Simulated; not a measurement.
The calculation used DFT PBE, scalar-relativistic, plane waves, PAW. Settings: cutoff 420 eV, Γ-centred meshes spaced at most about 0.3 Å⁻¹, and about 0.25 Å⁻¹ or finer for metals (2π included), Gaussian smearing. No spin polarisation.

All energies are static (0 K, no zero-point motion).

Compare these two cells of SnBi5O2, each relaxed at this level.

A.

Space group P4mm (No. 99). a = 3.951 Å, b = 3.951 Å, c = 12.862 Å, α = 90.00°, β = 90.00°, γ = 90.00°
| atom | site | symmetry | x | y | z |
| --- | --- | --- | --- | --- | --- |
| Sn | 1a | 4mm | 0.0000 | 0.0000 | 0.4141 |
| Bi | 1a | 4mm | 0.0000 | 0.0000 | 0.1043 |
| Bi | 1b | 4mm | 0.5000 | 0.5000 | 0.9039 |
| Bi | 1a | 4mm | 0.0000 | 0.0000 | 0.7260 |
| Bi | 1b | 4mm | 0.5000 | 0.5000 | 0.5846 |
| Bi | 1b | 4mm | 0.5000 | 0.5000 | 0.2803 |
| O | 2c | 2mm. | 0.0000 | 0.5000 | 0.0034 |

B.

Space group P4mm (No. 99). a = 3.922 Å, b = 3.922 Å, c = 13.582 Å, α = 90.00°, β = 90.00°, γ = 90.00°
| atom | site | symmetry | x | y | z |
| --- | --- | --- | --- | --- | --- |
| Sn | 1a | 4mm | 0.0000 | 0.0000 | 0.0863 |
| Bi | 1b | 4mm | 0.5000 | 0.5000 | 0.9055 |
| Bi | 1a | 4mm | 0.0000 | 0.0000 | 0.7292 |
| Bi | 1a | 4mm | 0.0000 | 0.0000 | 0.4135 |
| Bi | 1b | 4mm | 0.5000 | 0.5000 | 0.6006 |
| Bi | 1b | 4mm | 0.5000 | 0.5000 | 0.2890 |
| O | 2c | 2mm. | 0.0000 | 0.5000 | 0.9979 |

Question: Which arrangement of the elements on these sites is preferred, and by what margin?

Answer: B is lower, by 70 meV/atom. The two share one framework of sites and differ in which element sits where. A has space group P4mm (No. 99), 25.1 Å³/atom and no gap on its mesh; B has space group P4mm (No. 99), 26.1 Å³/atom and no gap. Counting Bi or Sn atoms around O (for each partner element, those within 1.25 times its shortest distance or 1.15 times the sum of covalent radii, where it is the nearest in units of that sum or under 1.3), A and B both have O 4. The lower one is the more open, so pressure narrows the difference. Both come from invented guesses. The lowest form computed isn't among them: it has space group C2/m (No. 12), 26.6 Å³/atom and lies 34 meV/atom below the best shown.

Spin–orbit coupling, which can matter for Bi, is left out. In P4mm at 25.1 Å³/atom, P4mm at 26.1 Å³/atom an odd number of electrons in the primitive cell allows no gap without spin; a larger cell or a magnetic state could open one.
